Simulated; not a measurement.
**Bi started on an O site in monoclinic HfO2, 96 atoms, charge 0 (first site at 0.276, 0.629, 0.510 in fractions of the cell)**

All numbers come from an electronic-structure code (PAW, plane waves, no spin–orbit coupling) at the single k point (¼, ¼, ¼) without its symmetry partners. The atoms were relaxed with PBEsol in a fixed cell; other functionals are single points on those atoms unless said otherwise. The valence top and gap of the host come from its small cell on a dense mesh, with the band extrema sought between the mesh points, lined up by the mean potential, PBEsol gap 3.97 eV, HSE06 gap 5.67 eV.

Cell: a = 10.192 Å, b = 10.353 Å, c = 10.541 Å, α = 90.00°, β = 99.61°, γ = 90.00°.

Nearest atoms after relaxation, from the placed atom (for vacancies from the middle of the vacant sites): Hf at 2.51 Å, O at 2.52 Å, Hf at 2.57 Å, O at 2.73 Å, O at 2.74 Å, Hf at 2.75 Å, O at 2.80 Å, O at 2.87 Å.

Chemical potentials μ are those of reference phases of the elements at zero temperature by the same functional (the usual solids, diamond for C, grey Sn, and the molecules H2, N2, O2, F2, Cl2, Br2 and S8).

| functional | E(defect) − E(host) − Σ nμ + q·E_VBM (eV) | monopole (eV) | alignment (eV) | formation energy at E_F = VBM (eV) | moment (μB) | wall time, shared host |
| --- | --- | --- | --- | --- | --- | --- |
| PBEsol | 14.40 | 0.00 | 0.00 | 14.40 | 1.0 | 18 s on NVIDIA GB200 (relaxation) |
| HSE06 | 15.58 | 0.00 | 0.00 | 15.58 | 1.0 | 110 s on NVIDIA GB200 |

HSE06 one-electron levels near the gap (the ten most localised at most), from the host's valence top:

```
level (eV)  spin  filling  atoms sharing it  element of the atom with most weight
     -0.08    up     1.00              21.7                                     O
      0.00    up     1.00              22.9                                     O
      2.45    up     1.00               6.2                                    Bi
      2.62  down     1.00               6.3                                    Bi
      2.89    up     1.00               6.0                                    Bi
      3.06  down     1.00               6.0                                    Bi
      3.18    up     1.00               5.9                                    Bi
      4.74  down     0.00               7.1                                    Bi
      5.78    up     0.00              12.4                                    Hf
      5.86  down     0.00              14.6                                    Hf
```

PBEsol tends to spread a hole over several anions where a hybrid would trap it on one, and single points on PBEsol atoms lack that distortion.

All elements are taken at their own reference at once; growth conditions shift these energies, within the limits that competing phases set.

One k point and a cell of this size can leave errors of several tenths of an eV in such numbers.
